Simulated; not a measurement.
## TaBr4: input and output

input.yaml

```yaml
crystal:
  lattice:
    - [-0.17106646, 7.24008756, 0.04958904]
    - [6.35213933, -3.77025399, -0.06693007]
    - [-0.6206901, 3.58927895, -6.68141936]
  atoms:
    - { symbol: Br, position: [0.176769, 0.192809, 0.839451] }
    - { symbol: Br, position: [0.844501, 0.796167, 0.156215] }
    - { symbol: Br, position: [0.299301, 0.784271, 0.189123] }
    - { symbol: Br, position: [0.704249, 0.219078, 0.814543] }
    - { symbol: Br, position: [0.272151, 0.713256, 0.685132] }
    - { symbol: Br, position: [0.250466, 0.266466, 0.29932] }
    - { symbol: Br, position: [0.742184, 0.274023, 0.299454] }
    - { symbol: Br, position: [0.767388, 0.762615, 0.690611] }
    - { symbol: Ta, position: [0.238344, 0.973895, 0.020222] }
    - { symbol: Ta, position: [0.702672, 0.974706, 0.015035] }
kpoints:
  mp_grid: { grid: [3, 3, 3], shift: [0.0, 0.5, 0.0] }
magnetization:
  spin_polarized: false
scf:
  occupations: { method: gaussian, width: 0.1219 }
  lower_state_search: "off"
  max_iter: 200
hamiltonian:
  pseudopotentials: { kind: paw }
  xc: r2scan
basis:
  ecutwfc: 500
  fft_grid_basis: typed
output:
  forces: true
  stress: true
  eigenvalues: true
  populations: true
  elf: true
  write_potential: true
  volumetric_format: npy
  dos:
    e_range: [-12, 8]
    de: 0.05
    projected: { site_lists: { Br: [Br], Ta: [Ta] } }
  write_density: true
checkpoint:
  read: saved_state
```

Run as

```sh
dft run input.yaml --threads 1 --pin off --max-ram 2560MiB --backend cpu --events-out ev --progress --plain --runs-dir out
```

The saved state is an earlier solution for the same cell, perhaps on another mesh. 

Parts of the output:

```
Pseudopotentials: kind: paw
Pseudopotential: Br, paw, valence charge 7, recommended cutoff 500 eV (meta_gga), Br.paw
Pseudopotential: Ta, paw, valence charge 13, recommended cutoff 500 eV (meta_gga), Ta.paw
Functional definition: r2SCAN
  exchange = r2scan_x(k0 = k0, k1 = k1, a1 = a1)
  correlation = r2scan_c
Crystal: 10 atoms, lattice volume = 304.244 Å³
Basis set: ecut = 500 eV, 7741 PW (Γ), exchange–correlation on 216×216×240 points (64 copies of the dense FFT grid, shifted against one another)
Bands: 51, of which v1, the nominal top of the filled ones, is band 41 counted from 1 (40 counted from 0)
Symmetry: 1 space group operations
Space group: P1 (ITA 1), of the structure as read, at distance tolerance 6.7e-5 Å
k-points: 14 of 27 (time reversal used)
Initial density: read from a saved state, or passed on in memory by an earlier SCF of this step, an earlier step, the calling program or the single point that the run made first
Functional: x = r2scan, c = r2scan; τ floored in thin density (d = 2e-4 eV/Å³)
SCF iter   1: F=-42239.8506 eV  Δρ=4.42e-4  dr2=2.10e-4  dr2_τ=5.56e-4
SCF iter   2: F=-42239.8508 eV  Δρ=2.33e-4  dr2=7.71e-5  dr2_τ=8.24e-5
SCF iter   3: F=-42239.8507 eV  Δρ=1.21e-4  dr2=4.72e-5  dr2_τ=1.84e-5
SCF iter   4: F=-42239.8508 eV  Δρ=2.74e-5  dr2=5.19e-6  dr2_τ=6.38e-7
SCF iter   5: F=-42239.8508 eV  Δρ=1.93e-5  dr2=8.24e-7  dr2_τ=4.60e-7
SCF iter   6: F=-42239.8508 eV  Δρ=4.20e-6  dr2=5.74e-8  dr2_τ=1.79e-8
Free energy (F): -42239.8508 eV
Harris-Foulkes:  -42239.8508 eV  (|F-HF|=8.27e-8)
Internal energy: -42239.8508 eV  (E = F + TS)
E sigma→0 (E₀):  -42239.8508 eV
Entropy (-TS):    0.0000 eV (-0.000 meV/atom)
Fermi energy:    4.9436 eV
--- Per-component energies (eV) ---
  E_band       = -779.8279
  E_kinetic    = 1803.2336
  E_local      = -5159.4910  (includes V_loc(G=0)·N_el)
  E_nonlocal   = 589.4513
  E_hartree    = 1799.9765
  E_xc         = -2411.6374
  E_vxc        = -1354.5587  (∫ρ·V_xc dr)
  E_paw        = -35007.8690  (= ΣΔE_a)
  E_vpaw       = -326.0980  (= ΣTr[D̂ρ^β])
  E_aug_tail   = 0.0002  (compensation charges beyond the density's cutoff)
  E_vtau       = 67.6778  (kinetic-family band-sum trace: ∫τ·v_τ [+ j·A + Jᵃ·Aᵃ] dr)
  E_ewald      = -3850.7369
  E_core_change = -2.7781  (= ΣΔE_core)
  E_smearing   =  0.0000  (= −TS)
--- Forces (eV/Å), atoms counted from 1 ---
  atom   1  Br    -0.1085     0.4082    -0.4660
  atom   2  Br    -3.2667    -4.1931    -2.2792
  atom   3  Br    -3.3588    -1.2104    -2.5545
  atom   4  Br    -0.5037     0.0031    -0.8707
  atom   5  Br     0.7067    -0.2228    -1.3022
  atom   6  Br    -0.4343     0.0824     0.5738
  atom   7  Br    -0.8143     0.1033     0.7532
  atom   8  Br    -0.4842     0.1324    -0.6411
  atom   9  Ta     4.3976     4.4215     4.2229
  atom  10  Ta     3.8662     0.4752     2.5639
--- Stress (GPa, compression-positive) ---
        2.6559       4.1145       4.6165
        4.1145       5.0537       2.6808
        4.6165       2.6808      -1.7580
  P = ⅓ Tr σ = 1.9839 GPa (19.839 kbar)
--- Löwdin populations: 10 sites ---
  site symbol       q [e]
     0     Br      7.1864
     1     Br      6.8871
     2     Br      6.8392
     3     Br      7.1059
     4     Br      7.3385
     5     Br      7.2146
     6     Br      7.2587
     7     Br      7.1623
     8     Ta     12.2970
     9     Ta     12.2580
  spilling = 0.0055 (of n_electrons = 82.0000)
```

Total energies depend on the potentials used, so only differences within one code and one set of settings carry meaning.

Origin: a known structure type with other elements, at an estimated volume, so it need not be a known compound. Caveats: atoms or cell far from equilibrium.

Time and hardware: the run behind this (10 atoms in its input) needed 37 s on one thread (processor not recorded). The program was a development build.
